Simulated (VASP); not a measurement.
# Al2GaN3 (R-3m) in VASP: further runs

One crystal, Al2GaN3, is run at these levels: PBE; tasks: relaxation of cell and atoms.

All numbers are computed with VASP 6.6.1; they aren't measurements. Logs are shortened: lines on timing, memory, paths and dates and some standing lists are left out, and cuts for length are marked.

**1. Starting point**

The structure is trigonal, space group R-3m (No. 166). Conventional cell: a = 5.082 Å, b = 5.082 Å, c = 11.140 Å, α = 90.00°, β = 90.00°, γ = 120.00°. Around Al (site symmetry 3m) lie 9 N at 2.71 to 2.92 Å and 4 Al at 2.87 to 3.05 Å and 3 Ga at 2.96 Å. Ga (site symmetry -3m) is surrounded by 6 N at 2.37 Å. N (site symmetry 2/m) has 2 Ga at 2.37 Å and 4 N at 2.54 Å and 2 Al at 2.71 Å as nearest neighbours.

The cell was built by a generator and needn't be a form met in nature.

**2. Relaxation of cell and atoms, PBE**

INCAR

```
SYSTEM = Al2GaN3
PREC = Normal
ENCUT = 520
EDIFF = 1E-4
ISMEAR = 0
SIGMA = 0.15
LREAL = .False.
LASPH = .True.
NELM = 60
ALGO = Fast
ISIF = 3
LWAVE = .False.
LCHARG = .False.
GGA = PE
IBRION = 2
NSW = 24
EDIFFG = -0.08
KPAR = 2
```

KPOINTS

```
regular mesh
0
Gamma
  4 4 4
  0 0 0
```

POSCAR

```
Al2GaN3
1.0
    2.5411571100      1.4671377400      3.7134744400
   -2.5411571100      1.4671377400      3.7134744400
    0.0000000000     -2.9342754800      3.7134744400
Al Ga N
2 1 3
Direct
    0.6285859900      0.6285859900      0.6285859900
    0.3714140100      0.3714140100      0.3714140100
    0.0000000000      0.0000000000      0.0000000000
    0.0000000000      0.5000000000      0.0000000000
    0.5000000000      0.0000000000      0.0000000000
    0.0000000000      0.0000000000      0.5000000000
```

Potentials or basis: VASP PAW PBE potentials, release 64 (Al, Ga_d, N).

The run is started by

```sh
> cat potpaw_PBE.64/Al/POTCAR potpaw_PBE.64/Ga_d/POTCAR potpaw_PBE.64/N/POTCAR > POTCAR
> mpirun -np 2 vasp_std > vasp.out
```

OUTCAR:

```text
SYSTEM = Al2GaN3
   PREC = Normal
   ENCUT = 520
   EDIFF = 1E-4
   ISMEAR = 0
   LREAL = .False.
   LASPH = .True.
   NELM = 60
   ISIF = 3
   GGA = PE
   IBRION = 2
   NSW = 24
   EDIFFG = -0.08

 ion  position               nearest neighbor table
   1  0.629  0.629  0.629-   2 2.87   3 2.96   3 2.96   3 2.96   2 3.05   2 3.05   2 3.05
   2  0.371  0.371  0.371-   1 2.87   3 2.96   3 2.96   3 2.96   1 3.05   1 3.05   1 3.05
   3  0.000  0.000  0.000-   1 2.96   2 2.96   1 2.96   1 2.96   2 2.96   2 2.96
   4  0.000  0.500  0.000-
   5  0.500  0.000  0.000-
   6  0.000  0.000  0.500-

  LATTYP: Found a trigonal (rhomboedric) cell.
 ALAT       =     4.7328495668
 COS(alpha) =     0.4234358599

  Lattice vectors:

 A1 = (   2.5411571100,   1.4671377400,   3.7134744400)
 A2 = (  -2.5411571100,   1.4671377400,   3.7134744400)
 A3 = (   0.0000000000,  -2.9342754800,   3.7134744400)

Analysis of symmetry for initial positions (statically):
=====================================================================
 Subroutine PRICEL returns:
 Original cell was already a primitive cell.

 Routine SETGRP: Setting up the symmetry group for a
 trigonal (rhombohedral) supercell.

 Subroutine GETGRP returns: Found 12 space group operations
 (whereof 12 operations were pure point group operations)
 out of a pool of 12 trial point group operations.

The static configuration has the point symmetry D_3d.

Analysis of symmetry for dynamics (positions and initial velocities):
=====================================================================
 Subroutine PRICEL returns:
 Original cell was already a primitive cell.

 Routine SETGRP: Setting up the symmetry group for a
 trigonal (rhombohedral) supercell.

 Subroutine GETGRP returns: Found 12 space group operations
 (whereof 12 operations were pure point group operations)
 out of a pool of 12 trial point group operations.

The dynamic configuration has the point symmetry D_3d.

 Subroutine INISYM returns: Found 12 space group operations
 (whereof 12 operations are pure point group operations),
 and found     1 'primitive' translations

----------------------------------------------------------------------------------------

                                     Primitive cell

  volume of cell :      83.0681

  direct lattice vectors                    reciprocal lattice vectors
     2.541157110  1.467137740  3.713474440     0.196760758  0.113599877  0.089763196
    -2.541157110  1.467137740  3.713474440    -0.196760758  0.113599877  0.089763196
     0.000000000 -2.934275480  3.713474440     0.000000000 -0.227199754  0.089763196

  length of vectors
     4.732849567  4.732849567  4.732849565     0.244289090  0.244289090  0.244289090
[... 99 lines left out ...]
  Fermi-wavevector in a.u.,A,eV,Ry     =   1.215504  2.296970 20.101932  1.477450
  Thomas-Fermi vector in A             =   2.350889
   LORBIT       =      0    0 simple, 1 ext, 2 COOP (PROOUT), +10 PAW based schemes
   GGA     = PE    functional components
   LHFCALC =     F    Hartree Fock is set to
   AEXX    =    0.0000 exact exchange contribution
   IVDW    =     0    specifies the selected vdW correction
   LEPSILON=     F    determine dielectric tensor
   LRPA    =     F    only Hartree local field effects (RPA)
 conjugate gradient relaxation of ions
 non-spin polarized calculation
 RMM-DIIS sequential band-by-band and
 Gauss-broadening in eV      SIGMA  =   0.15
  energy-cutoff  :      520.00
  volume of cell :       83.07
 maximum number of plane-waves:      2258
   NGX = 17   NGY = 17   NGZ = 17

--------------------------------------- Ionic step        1  -------------------------------------------

 number of electron      33.9999991 magnetization

 Free energy of the ion-electron system (eV)
  ---------------------------------------------------
  ext. energy  EPLUGINS =         0.00000000
  ---------------------------------------------------
  free energy    TOTEN  =       -25.35432268 eV

  energy without entropy =      -25.30905119  energy(sigma->0) =      -25.33168693

------------------------ aborting loop because EDIFF is reached ----------------------------------------

  FORCE on cell =-STRESS in cart. coord.  units (eV):
  Direction    XX          YY          ZZ          XY          YZ          ZX
  --------------------------------------------------------------------------------------
  -------------------------------------------------------------------------------------
  Total       -3.9517078     -3.9517078    -16.2808891      0.0000000     -0.0000000     -0.0000000
  in kB      -76.2186609    -76.2186607   -314.0180456      0.0000000     -0.0000000     -0.0000000
  external PRESSURE =    -155.4851224 kB  Pullay stress =       0.0000000 kB
[... 101 lines left out ...]
  FREE ENERGIE OF THE ION-ELECTRON SYSTEM (eV)
  ---------------------------------------------------
  free  energy   TOTEN  =       -28.4494209542 eV

  energy  without entropy=      -28.4146949665  energy(sigma->0) =      -28.43205796

 E-fermi :  10.3946     XC(G=0): -12.5526

 val. band max:       10.3024149678   @ k =   0.5000   0.0000  -0.0000
 cond. band min:      10.4140470939   @ k =   0.5000   0.5000  -0.0000
 fundamental gap:      0.1116321262
 Fermi energy:        10.3946348492

 k-point     1 :       0.0000    0.0000    0.0000
  band No.  band energies     occupation
      1      -8.6526      2.00000
      2      -5.7148      2.00000
      3      -5.7148      2.00000
      4      -3.9827      2.00000
      5      -3.9827      2.00000
      6      -3.9064      2.00000
[... 301 lines left out ...]
     20      15.8910      0.00000
     21      16.2792      0.00000

[... ionic steps 4 to 21 ...]

--------------------------------------- Ionic step       22  -------------------------------------------

 number of electron      34.0000015 magnetization

------------------------ aborting loop because EDIFF is reached ----------------------------------------
[... 75 lines left out ...]
--------------------------------------- Ionic step       24  -------------------------------------------

 number of electron      34.0000015 magnetization

 Free energy of the ion-electron system (eV)
  ---------------------------------------------------
  ext. energy  EPLUGINS =         0.00000000
  ---------------------------------------------------
  free energy    TOTEN  =       -33.96516394 eV

  energy without entropy =      -33.93725101  energy(sigma->0) =      -33.95120748

 E-fermi :   6.2758     XC(G=0): -11.0387

 val. band max:        6.2518293444   @ k =   0.2500   0.2500  -0.0000
 cond. band min:       6.3111386535   @ k =   0.0000   0.0000   0.0000
 fundamental gap:      0.0593093091
 Fermi energy:         6.2757647214

 k-point     1 :       0.0000    0.0000    0.0000
  band No.  band energies     occupation
      1     -10.2277      2.00000
      2      -8.7084      2.00000
      3      -8.7084      2.00000
      4      -7.6718      2.00000
      5      -7.5932      2.00000
      6      -7.5932      2.00000
[... 334 lines left out ...]
  FREE ENERGIE OF THE ION-ELECTRON SYSTEM (eV)
  ---------------------------------------------------
  free  energy   TOTEN  =       -33.9651639416 eV

  energy  without entropy=      -33.9372510150  energy(sigma->0) =      -33.95120748

 reached required accuracy - stopping structural energy minimisation
```

OSZICAR:

```text
N       E                     dE             d eps       ncg     rms          rms(c)
DAV:   1     0.230089556049E+03    0.23009E+03   -0.16107E+04   559   0.194E+03
DAV:   2     0.639968206725E+01   -0.22369E+03   -0.21519E+03   627   0.433E+02
DAV:   3    -0.256544926966E+02   -0.32054E+02   -0.30337E+02   708   0.124E+02
[... 209 lines left out ...]
DAV:   1    -0.339676722656E+02   -0.59338E-02   -0.10280E-01   632   0.342E+00    0.336E-01
RMM:   2    -0.339656929543E+02    0.19793E-02   -0.73600E-03   631   0.793E-01    0.171E-01
RMM:   3    -0.339653577620E+02    0.33519E-03   -0.99859E-04   610   0.308E-01    0.102E-01
RMM:   4    -0.339651636869E+02    0.19408E-03   -0.37339E-04   399   0.187E-01    0.178E-02
RMM:   5    -0.339651639416E+02   -0.25475E-06   -0.11889E-04   317   0.117E-01
  24 F= -.33965164E+02 E0= -.33951207E+02  d E =-.349499E-02
```

Run time: 2.6 min. Hardware: 2 MPI ranks of Intel Xeon Platinum 8259CL at 2.50GHz (Skylake/Cascade Lake), shared host; peak memory 0.17 GiB.

Results:

```
Free energy                            : -33.9652 eV
Relaxed volume                         : 11.54 Å³/atom
Relaxed cell                           : a = 4.132 Å, b = 4.132 Å, c = 4.132 Å, α = 83.28°, β = 83.28°, γ = 83.28°
Space group after relaxing (to 0.05 Å) : R-3m (No. 166)
Energy gained by relaxing              : 1435.1 meV/atom
Ionic steps                            : 24
Pressure after relaxing                : -0.1 GPa
Largest force after relaxing           : 0.042 eV/Å
Band gap on the k mesh                 : none (metal or under the smearing width)
```

Forces on the atoms (eV/Å):
```
Al   0.000  0.000  0.042
Al   0.000  0.000 -0.042
Ga   0.000  0.000  0.000
N    0.000  0.000  0.000
N    0.000  0.000  0.000
N    0.000  0.000  0.000
```

Step by step:
```csv
step,energy change (eV),largest force (eV/Å),pressure (GPa),volume (Å³)
1,0.0000,0.1964,-15.55,83.07
2,-2.0965,1.6184,-1.81,67.68
3,-3.0951,3.9808,23.16,57.65
4,-3.7604,5.0504,31.01,55.71
5,-4.1315,6.1108,40.65,53.88
6,-3.7415,8.3026,70.82,50.14
7,-4.1848,6.9416,48.68,52.64
8,-5.3242,5.8939,43.36,53.70
9,-7.1320,2.3668,34.66,56.60
10,-7.1539,0.9217,34.46,57.40
11,-7.9279,0.9654,17.15,60.96
12,-8.3812,1.4117,-4.31,68.37
13,-8.3876,1.3593,-2.71,67.68
14,-8.4449,1.1373,-2.28,67.49
15,-8.5562,0.5460,0.63,66.90
16,-8.4761,0.6505,10.51,65.69
17,-8.5757,0.0834,4.80,66.51
18,-8.6020,0.0996,0.73,68.01
19,-8.6058,0.1392,0.15,68.54
20,-8.6064,0.1971,-1.70,69.63
21,-8.6070,0.1648,0.29,68.85
22,-8.6073,0.1806,-0.79,69.24
23,-8.6073,0.1783,-0.39,69.12
24,-8.6108,0.0416,-0.06,69.22
```

Final structure:
```xyz
6
Lattice="2.7458 1.5853 2.6503 -2.7458 1.5853 2.6503 0.0000 -3.1706 2.6503" Properties=species:S:1:pos:R:3 pbc="T T T"
Al    0.0000    0.0000    5.5258
Al    0.0000    0.0000    2.4253
Ga    0.0000    0.0000    0.0000
N    -1.3729    0.7927    1.3252
N     1.3729    0.7927    1.3252
N     0.0000   -1.5853    1.3252
```

Caveat: the k mesh is coarse (spacing up to 0.38 Å⁻¹), so the values aren't converged; the volume moved by over 15 % at a fixed basis, so the end points are rough; the relaxation stopped at a loose force limit of 0.08 eV/Å, so its end isn't a converged minimum.

(Part 1 of 2 ends here.)
